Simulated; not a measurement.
These are results of DFT PBE, scalar-relativistic, plane waves, PAW, and for the lanthanide a 4f-in-core norm-conserving potential, not measurements. All cells share a 770 eV cutoff and Γ-centred k meshes spaced at most about 0.3 Å⁻¹ (about 0.25 or finer for metals, 2π included). No spin polarisation.

Each guess is relaxed in cell and atoms at zero pressure, on a coarse mesh first where it starts far from rest and then on a converged one. The steps can't lower the symmetry of the start, but it can rise. Energies are static (0 K, no zero-point motion).

Two unrelaxed guesses for ErTl₃Br:

A.

```yaml
crystal:
  lattice:
    - [5.38396, 0.00000, 0.00000]
    - [0.00000, 5.38396, 0.00000]
    - [0.00000, 0.00000, 5.38396]
  atoms:
    - { symbol: Er, position: [0.00000, 0.00000, 0.00000] }
    - { symbol: Tl, position: [0.50000, 0.00000, 0.50000] }
    - { symbol: Tl, position: [0.00000, 0.50000, 0.50000] }
    - { symbol: Tl, position: [0.50000, 0.50000, 0.00000] }
    - { symbol: Br, position: [0.50000, 0.50000, 0.50000] }
```

B.

```yaml
crystal:
  lattice:
    - [4.78021, 0.00000, 0.00000]
    - [0.00000, 4.78021, 0.00000]
    - [0.00000, 0.00000, 7.72641]
  atoms:
    - { symbol: Er, position: [0.00000, 0.00000, 0.00000] }
    - { symbol: Tl, position: [0.50000, 0.50000, 0.20843] }
    - { symbol: Tl, position: [0.50000, 0.50000, 0.79157] }
    - { symbol: Tl, position: [0.50000, 0.50000, 0.50000] }
    - { symbol: Br, position: [0.00000, 0.00000, 0.50000] }
```

Task: Do they relax into the same structure? If not, which is lower?

Result: No. B ends lower, by 0.38 eV/atom. A: Pm-3m at 31.2 Å³/atom → Pm-3m (antiperovskite type) at 40.5 Å³/atom; B: P4/mmm at 35.3 Å³/atom → P4/mmm at 34.2 Å³/atom. Counting Er or Tl atoms around Br (for each partner element, those within 1.25 times its shortest distance or 1.15 times the sum of covalent radii, where it is the nearest in units of that sum or under 1.3), the end of A has Br 6 and the end of B has Br 4. End of A. Conventional cell: a = 5.874 Å. Around Er lie 12 Tl at 4.15 Å; Tl has 2 Br at 2.94 Å, 4 Er at 4.15 Å and 8 Tl at 4.15 Å; Br has 6 Tl at 2.94 Å. End of B. Conventional cell: a = 4.236 Å, c = 9.517 Å. Around Er lie 8 Tl at 3.40 Å; Tl on a site of symmetry 4mm has 2 Tl at 3.14–3.23 Å and 4 Er at 3.40 Å; Br has 4 Tl at 3.00 Å; 1 more site not described.

Ends held by symmetry can be saddle points. These runs have no spin–orbit coupling, which can matter for Tl.

The lanthanide is trivalent by construction, without f bands, f moments or other valences.
